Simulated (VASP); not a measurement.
AlRu: relaxation of the atoms with r2SCAN

Crystal: AlRu.

```
CELL_PARAMETERS angstrom
2.85071 0.00000 0.00000
0.00000 2.85071 0.00000
0.00000 0.00000 3.86603
ATOMIC_POSITIONS crystal
Al 0.49601 0.50082 0.50325
Ru 0.99829 0.99431 0.00294
```

The cell was built by a generator and needn't be a form met in nature.

The cell isn't the ideal one: atoms moved at random, drawn with an rms of 0.02 Å.

```yaml
Program: VASP 6.6.1
Task: relaxation of the atoms
Functional: r2SCAN
Potentials_or_basis: VASP PAW PBE potentials, release 64 (Al, Ru_pv)
Cutoff: 520 eV
k_mesh: 7 × 7 × 5
Occupations: methfessel-paxton, width 0.1 eV
Spin: no spin polarisation
Further_INCAR_settings: ALGO = Normal; EDIFF = 1e-06; IBRION = 2; EDIFFG = -0.01; NSW = 60
```

* Energy gained by relaxing: 0.2 meV/atom
* Ionic steps: 4
* Pressure after relaxing: -21.4 GPa
* Band gap on the k mesh: none (metal or under the smearing width)

Forces on the atoms (eV/Å):
```
Al   0.001 -0.001  0.002
Ru  -0.001  0.001 -0.002
```

Stress tensor (GPa, compression positive):
```
-16.89   0.00   0.00
  0.00 -16.89   0.00
  0.00   0.00 -30.51
```

The path:
| step | energy change (eV) | largest force (eV/Å) | pressure (GPa) |
| --- | --- | --- | --- |
| 1 | 0.0000 | 0.0380 | -21.42 |
| 2 | -0.0001 | 0.0321 | -21.42 |
| 3 | -0.0003 | 0.0103 | -21.43 |
| 4 | -0.0004 | 0.0026 | -21.43 |

Final structure:
```
CELL_PARAMETERS angstrom
2.85071 0.00000 0.00000
0.00000 2.85071 0.00000
0.00000 0.00000 3.86603
ATOMIC_POSITIONS crystal
Al 0.49715 0.49756 0.50300
Ru 0.99716 0.99758 0.00320
```

Levels at points of the mesh, in eV from the Fermi level:
```
           k point  band 7  band 8  band 9  band 10  band 11  band 12
(0.00, 0.00, 0.00)   -0.10   -0.10    0.52     0.97     7.15     8.60
```

Wall time 3.7 min on 1 thread of Intel(R) Xeon(R) 6975P-C (Granite Rapids), with other jobs on the host, peak memory 0.18 GiB.

Caveat: the PAW data sets were made with another functional, which shifts forces and pressure a little.
